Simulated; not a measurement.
**CaSi2 (R-3m): equation of state with a fit**

The task is an equation of state with a fit, for CaSi2 (R-3m).

Computed with an electronic-structure code, driven from Python. Level of theory: DFT PBEsol, plane waves, PAW.

**1. The structure**

It takes space group R-3m (No. 166, trigonal). Conventional cell: a = 3.838 Å, b = 3.838 Å, c = 15.836 Å, α = 90.00°, β = 90.00°, γ = 120.00°. Ca (site symmetry -3m) is surrounded by 8 Si at 3.10 to 3.12 Å. Around Si (site symmetry 3m) lie 3 Si at 2.41 Å and 4 Ca at 3.10 to 3.12 Å.

The script holds or builds the structure itself.

**2. Script**

File eos_casi2.py:

```python
"""Bulk modulus of CaSi2 from an E(V) curve."""

import dft as az
from ase.eos import EquationOfState
from ase.units import GPa
import numpy as np

VECTORS = np.array([
    [1.919131, 1.108011, 5.278513],
    [-1.919131, 1.108011, 5.278513],
    [0.0, -2.216021, 5.278513],
])
SITES = [
    ("Ca", (0.0, 0.0, 0.0)),
    ("Si", (0.80316, 0.80316, 0.80316)),
    ("Si", (0.19684, 0.19684, 0.19684)),
]


def make_crystal(cell):
    crystal = az.Crystal(lattice=az.Lattice.of(cell))
    for symbol, position in SITES:
        crystal = crystal.atom(symbol, position)
    return crystal

# uniform scaling of the cell
volumes, energies, pressures = [], [], []
for scale in np.linspace(0.9, 1.1, 9):
    cell = VECTORS * scale ** (1 / 3)
    job = (
        make_crystal(cell).calculation()
        .pseudopotentials("paw")
        .functional("pbesol")
        .basis(420)
        .occupations(az.OccupationsMethod.FERMI_DIRAC, width=0.1)
        .kpoints(8, 8, 8)
        .stress()
    )
    rep = job.run(threads=1, backend="cpu").report
    volumes.append(abs(np.linalg.det(cell)) / len(SITES))
    energies.append(rep["free_energy_ev"] / len(SITES))
    pressures.append(np.trace(rep["stress_gpa"]) / 3)
    print(f"V = {volumes[-1]:8.4f} A^3/atom  F = {energies[-1]:.5f} eV/atom  P = {pressures[-1]:8.3f} GPa")

eos = EquationOfState(volumes, energies, eos="vinet")
v0, e0, bulk = eos.fit()
print(f"V0 = {v0:.4f} A^3/atom, E0 = {e0:.5f} eV/atom, B = {bulk / GPa:.1f} GPa")
```

**3. The calls as engine input**

The package turns the script's settings into the engine's input (first run):

```yaml
crystal:
  lattice:
    - [1.8529006081675867, 1.0697728585262685, 5.096348268002816]
    - [-1.8529006081675867, 1.0697728585262685, 5.096348268002816]
    - [0.0, -2.139544751563152, 5.096348268002816]
  atoms:
    - { symbol: Ca, position: [0.0, 0.0, 0.0] }
    - { symbol: Si, position: [0.80316, 0.80316, 0.80316] }
    - { symbol: Si, position: [0.19684, 0.19684, 0.19684] }
basis:
  ecutwfc: 420.0
kpoints:
  mp_grid:
    grid: [8, 8, 8]
hamiltonian:
  xc: pbesol
  pseudopotentials:
    kind: paw
scf:
  occupations:
    method: fermi_dirac
    width: 0.1
output:
  stress: true
```

**4. The run**

Launch:

```bash
python eos_casi2.py
```

What it wrote:

```text
V =  20.2038 A^3/atom  F = -1012.62481 eV/atom  P =    6.760 GPa
V =  20.7650 A^3/atom  F = -1012.64402 eV/atom  P =    4.265 GPa
V =  21.3262 A^3/atom  F = -1012.65505 eV/atom  P =    2.080 GPa
V =  21.8874 A^3/atom  F = -1012.65892 eV/atom  P =    0.167 GPa
V =  22.4486 A^3/atom  F = -1012.65650 eV/atom  P =   -1.508 GPa
V =  23.0099 A^3/atom  F = -1012.64859 eV/atom  P =   -2.974 GPa
V =  23.5711 A^3/atom  F = -1012.63588 eV/atom  P =   -4.256 GPa
V =  24.1323 A^3/atom  F = -1012.61897 eV/atom  P =   -5.376 GPa
V =  24.6935 A^3/atom  F = -1012.59839 eV/atom  P =   -6.352 GPa
V0 = 21.9403 A^3/atom, E0 = -1012.65894 eV/atom, B = 69.1 GPa
```

Wall time 18 s (1 thread of INTEL XEON PLATINUM 8581C at 2.10GHz (Emerald Rapids), shared host); peak memory 0.46 GiB.

**5. What changed from run to run**

The engine's inputs for some of the other runs:

Run 2, against run 1:

```diff
@@ -3,3 +3,3 @@
-    - [1.8529006081675867, 1.0697728585262685, 5.096348268002816]
-    - [-1.8529006081675867, 1.0697728585262685, 5.096348268002816]
-    - [0.0, -2.139544751563152, 5.096348268002816]
+    - [1.8699006459124887, 1.0795878366709426, 5.143106368537358]
+    - [-1.8699006459124887, 1.0795878366709426, 5.143106368537358]
+    - [0.0, -2.159174698994305, 5.143106368537358]
```

Run 5, against run 1:

```diff
@@ -3,3 +3,3 @@
-    - [1.8529006081675867, 1.0697728585262685, 5.096348268002816]
-    - [-1.8529006081675867, 1.0697728585262685, 5.096348268002816]
-    - [0.0, -2.139544751563152, 5.096348268002816]
+    - [1.919131, 1.108011, 5.278513]
+    - [-1.919131, 1.108011, 5.278513]
+    - [0.0, -2.216021, 5.278513]
```

Run 9, against run 1:

```diff
@@ -3,3 +3,3 @@
-    - [1.8529006081675867, 1.0697728585262685, 5.096348268002816]
-    - [-1.8529006081675867, 1.0697728585262685, 5.096348268002816]
-    - [0.0, -2.139544751563152, 5.096348268002816]
+    - [1.9810807702558935, 1.143777723006925, 5.4489040090779355]
+    - [-1.9810807702558935, 1.143777723006925, 5.4489040090779355]
+    - [0.0, -2.2875544137337345, 5.4489040090779355]
```

Lines on the test bed's own set-up are left out of the output.

**6. The engine's runs**

One row for each of the 9 runs:

| run | volume (Å³/atom) | energy from run 4 (meV/atom) | pressure (GPa) | SCF cycles | CPU time (s) |
| --- | --- | --- | --- | --- | --- |
| 1 | 20.204 | 34.11 | 6.76 | 6 | 1.8 |
| 2 | 20.765 | 14.89 | 4.26 | 6 | 1.7 |
| 3 | 21.326 | 3.86 | 2.08 | 6 | 1.7 |
| 4 | 21.887 | 0.00 | 0.17 | 6 | 1.7 |
| 5 | 22.449 | 2.41 | -1.51 | 6 | 1.7 |
| 6 | 23.010 | 10.32 | -2.97 | 6 | 1.9 |
| 7 | 23.571 | 23.03 | -4.26 | 6 | 1.9 |
| 8 | 24.132 | 39.95 | -5.38 | 7 | 2 |
| 9 | 24.694 | 60.53 | -6.35 | 7 | 2 |

Energies are free energies F = E - TS of the smeared occupations. 

**7. Outcome**

| quantity | value |
| --- | --- |
| runs compared | 9 |
| range of energy | 60.53 meV/atom |
| lowest point, volume (Å³/atom) | 21.887 |
| equilibrium volume (fit) | 21.94 Å³/atom |
| bulk modulus (fit) | 69 GPa |

**Reading.** A third-order Birch-Murnaghan fit through the 9 points (the script's own form differs a little) has its minimum at 21.94 Å³ an atom, 2.3 % below the typed cell, with a bulk modulus of 69 GPa and dB/dP = 4.2. From that minimum the energy rises by 34.1 meV an atom on the compressed side and 60.5 meV on the expanded side. Shape and fractional positions are held along the curve, so the bulk modulus is an upper value where they are free to relax. The mesh is modest for a metal, so energies can be off by several to tens of meV an atom and pressures by half a GPa or more; differences at equal mesh fare better. Pressure is positive in compression. This cell is a computed structure, which may not be the phase found in nature.
